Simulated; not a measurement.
Input, command and steps of a relaxation.

```yaml
crystal:
  lattice:
    - [4.8239698934, 0.0, 0.0]
    - [0.0, 4.8239698934, 0.0]
    - [0.0, 0.0, 8.0022055927]
  atoms:
    - { symbol: Rb, position: [0.0, 0.5, 0.353] }
    - { symbol: Rb, position: [0.5, 0.0, 0.647] }
    - { symbol: Ba, position: [0.0, 0.0, 0.0] }
    - { symbol: Ba, position: [0.5, 0.5, 0.0] }
    - { symbol: Be, position: [0.0, 0.5, 0.7783] }
    - { symbol: Be, position: [0.5, 0.0, 0.2217] }
basis:
  ecutwfc: 420
kpoints:
  mp_grid: { grid: [4, 4, 2] }
hamiltonian:
  xc: pbe
scf:
  occupations: { method: gaussian, width: 0.1 }
  lower_state_search: "off"
output:
  forces: true
  stress: true
  eigenvalues: true
relax:
  adjacent_minimum: "off"
  f_tol: 0.04
  max_steps: 70
  cell: { stress_tol: 0.4 }
```

```bash
dft run input.yaml --threads 1 --pin off --max-ram 2560MiB --backend cpu --events-out ev --progress --plain --runs-dir out
```

Level of theory: DFT PBE, scalar-relativistic, plane waves, PAW.

Of 6 frames 6 are shown, positions in Å and forces in eV/Å; the SCF threshold varies from step to step. Steps run on the plane waves of an earlier cell, with a Pulay correction in the pressure. The basis is chosen afresh for the last frame, the zero of the energies, and at times for earlier ones too; energy and pressure can step there, also at an unchanged geometry. Here that happened at step 6 (-2 meV/atom, 0.1 GPa); frames between the last choice of the basis and such a step carry an error that grows, as the cell changes, to that size.

```xyz
6
Lattice="4.8240 0.0000 0.0000 0.0000 4.8240 0.0000 0.0000 0.0000 8.0022" Properties=species:S:1:pos:R:3:forces:R:3 pbc="T T T" step=1 free_energy_over_end_meV_per_atom=287.53 pressure_GPa=7.56
Rb    0.0000    2.4120    2.8248    0.0000    0.0000    0.7366
Rb    2.4120    0.0000    5.1774    0.0000    0.0000   -0.7366
Ba    0.0000    0.0000    0.0000    0.0000    0.0000    0.0000
Ba    2.4120    2.4120    0.0000    0.0000    0.0000    0.0000
Be    0.0000    2.4120    6.2281    0.0000    0.0000   -0.0782
Be    2.4120    0.0000    1.7741    0.0000    0.0000    0.0782
6
Lattice="5.0642 0.0000 0.0000 0.0000 5.0642 0.0000 0.0000 0.0000 8.3127" Properties=species:S:1:pos:R:3:forces:R:3 pbc="T T T" step=2 free_energy_over_end_meV_per_atom=118.65 pressure_GPa=3.66
Rb    0.0000    2.5321    3.0286    0.0000    0.0000    0.3739
Rb    2.5321    0.0000    5.2841    0.0000    0.0000   -0.3739
Ba    0.0000    0.0000    0.0000    0.0000    0.0000    0.0000
Ba    2.5321    2.5321    0.0000    0.0000    0.0000    0.0000
Be    0.0000    2.5321    6.4673    0.0000    0.0000    0.1792
Be    2.5321    0.0000    1.8454    0.0000    0.0000   -0.1792
6
Lattice="5.2687 0.0000 0.0000 0.0000 5.2687 0.0000 0.0000 0.0000 8.7036" Properties=species:S:1:pos:R:3:forces:R:3 pbc="T T T" step=3 free_energy_over_end_meV_per_atom=32.69 pressure_GPa=1.65
Rb    0.0000    2.6344    3.2696    0.0000    0.0000    0.1396
Rb    2.6344    0.0000    5.4340    0.0000    0.0000   -0.1396
Ba    0.0000    0.0000    0.0000    0.0000    0.0000    0.0000
Ba    2.6344    2.6344    0.0000    0.0000    0.0000    0.0000
Be    0.0000    2.6344    6.9414    0.0000    0.0000   -0.0820
Be    2.6344    0.0000    1.7622    0.0000    0.0000    0.0820
6
Lattice="5.4481 0.0000 0.0000 0.0000 5.4481 0.0000 0.0000 0.0000 9.0486" Properties=species:S:1:pos:R:3:forces:R:3 pbc="T T T" step=4 free_energy_over_end_meV_per_atom=5.37 pressure_GPa=0.31
Rb    0.0000    2.7240    3.4609    0.0000    0.0000    0.0183
Rb    2.7240    0.0000    5.5876    0.0000    0.0000   -0.0183
Ba    0.0000    0.0000    0.0000    0.0000    0.0000    0.0000
Ba    2.7240    2.7240    0.0000    0.0000    0.0000    0.0000
Be    0.0000    2.7240    7.2127    0.0000    0.0000    0.0788
Be    2.7240    0.0000    1.8359    0.0000    0.0000   -0.0788
6
Lattice="5.5273 0.0000 0.0000 0.0000 5.5273 0.0000 0.0000 0.0000 9.1110" Properties=species:S:1:pos:R:3:forces:R:3 pbc="T T T" step=5 free_energy_over_end_meV_per_atom=2.41 pressure_GPa=0.06
Rb    0.0000    2.7637    3.4987    0.0000    0.0000    0.0045
Rb    2.7637    0.0000    5.6123    0.0000    0.0000   -0.0045
Ba    0.0000    0.0000    0.0000    0.0000    0.0000    0.0000
Ba    2.7637    2.7637    0.0000    0.0000    0.0000    0.0000
Be    0.0000    2.7637    7.3319    0.0000    0.0000   -0.0045
Be    2.7637    0.0000    1.7791    0.0000    0.0000    0.0045
6
Lattice="5.5273 0.0000 0.0000 0.0000 5.5273 0.0000 0.0000 0.0000 9.1110" Properties=species:S:1:pos:R:3:forces:R:3 pbc="T T T" step=6 free_energy_over_end_meV_per_atom=0.00 pressure_GPa=0.13
Rb    0.0000    2.7637    3.4987    0.0000    0.0000    0.0044
Rb    2.7637    0.0000    5.6123    0.0000    0.0000   -0.0044
Ba    0.0000    0.0000    0.0000    0.0000    0.0000    0.0000
Ba    2.7637    2.7637    0.0000    0.0000    0.0000    0.0000
Be    0.0000    2.7637    7.3319    0.0000    0.0000   -0.0040
Be    2.7637    0.0000    1.7791    0.0000    0.0000    0.0040
```

The start puts this composition into another compound's structure type, which needn't suit it. The cell swells from 31.0 to 46.4 Å³ an atom, so the end can be far from any stable crystal. At the end the space group is P4/nmm (tolerance 0.05 Å).

It took 38 s on 1 thread of Arm Neoverse V1, on a shared host, peak memory 0.48 GiB.

The k mesh is coarse.